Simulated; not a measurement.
Method: DFT PBE, scalar-relativistic, plane waves, PAW. Several structures of HfSi3W from a search were relaxed, and the powder pattern of one of them was computed from 10° to 70° in 2θ (λ = 1.5406 Å).

Cu Kα1 powder pattern (kinematic, no thermal factors).
```json
{"2θ (°)": "25.39", "relative intensity": "67"}
{"2θ (°)": "31.15", "relative intensity": "30"}
{"2θ (°)": "33.77", "relative intensity": "51"}
{"2θ (°)": "37.93", "relative intensity": "100"}
{"2θ (°)": "46.60", "relative intensity": "27"}
{"2θ (°)": "47.11", "relative intensity": "2"}
{"2θ (°)": "49.48", "relative intensity": "28"}
{"2θ (°)": "56.42", "relative intensity": "17"}
{"2θ (°)": "59.64", "relative intensity": "20"}
{"2θ (°)": "59.98", "relative intensity": "20"}
{"2θ (°)": "61.25", "relative intensity": "19"}
{"2θ (°)": "61.91", "relative intensity": "9"}
{"2θ (°)": "64.97", "relative intensity": "5"}
```

Question: Which structure gives it?
A. Space group I-4m2 (No. 119), tetragonal, a = 3.681 Å, c = 11.475 Å. Hf is surrounded by 8 Si at 2.85 Å, 4 Si at 3.41 Å and 4 W at 3.41 Å; Si on a site of symmetry 2mm is surrounded by 1 Si at 2.30 Å, 2 Si at 2.52 Å, 2 W at 2.52 Å and 4 Hf at 2.85 Å; W has 8 Si at 2.52–2.60 Å and 4 Hf at 3.41 Å; 1 more site not described.
B. Space group I4mm (No. 107), tetragonal, a = 3.203 Å, c = 14.928 Å. Hf is surrounded by 9 Si at 2.83–2.94 Å, 4 Hf at 3.20 Å and 1 W at 3.21 Å; Si on its first site is surrounded by 4 W at 2.64 Å, 1 Si at 2.66 Å, 4 Hf at 2.93 Å and 4 Si at 3.20 Å; around W lie 9 Si at 2.56–2.64 Å, 4 W at 3.20 Å and 1 Hf at 3.21 Å; 2 more sites not described.
C. Space group P3m1 (No. 156), trigonal, a = 3.750 Å, c = 6.996 Å. Hf has 7 Si at 2.64–2.84 Å and 3 W at 3.44 Å; Si on its first site has 3 W at 2.46 Å and 3 Hf at 2.64 Å; W has 3 Si at 2.46 Å, 4 Si at 2.62–2.63 Å and 3 Hf at 3.44 Å; 2 more sites not described.

Answer: A. Its strongest line, at 2θ = 37.93°, has d = λ/(2 sin θ) = 2.370 Å and is the (1 1 2) reflection of the conventional I-4m2 cell with a = 3.681 Å, c = 11.475 Å. The others have their strongest lines at 30.3° (P3m1); 41.3° (I4mm). In energy it lies 94 meV/atom above the lowest of those shown.

These are computed cells and needn't be stable.

Cost: 3 of the runs behind this (PBE cell relaxation; inputs of 5 atoms) took 1.8 to 3.8 min of wall time each, on one thread of Intel Xeon Platinum 8259CL (Skylake/Cascade Lake). Launch command: `dft run input.yaml --threads 1 --pin off --max-ram 2560MiB --backend cpu --events-out ev --progress --plain --runs-dir out`. The hosts were shared with other jobs. The program was a development build.
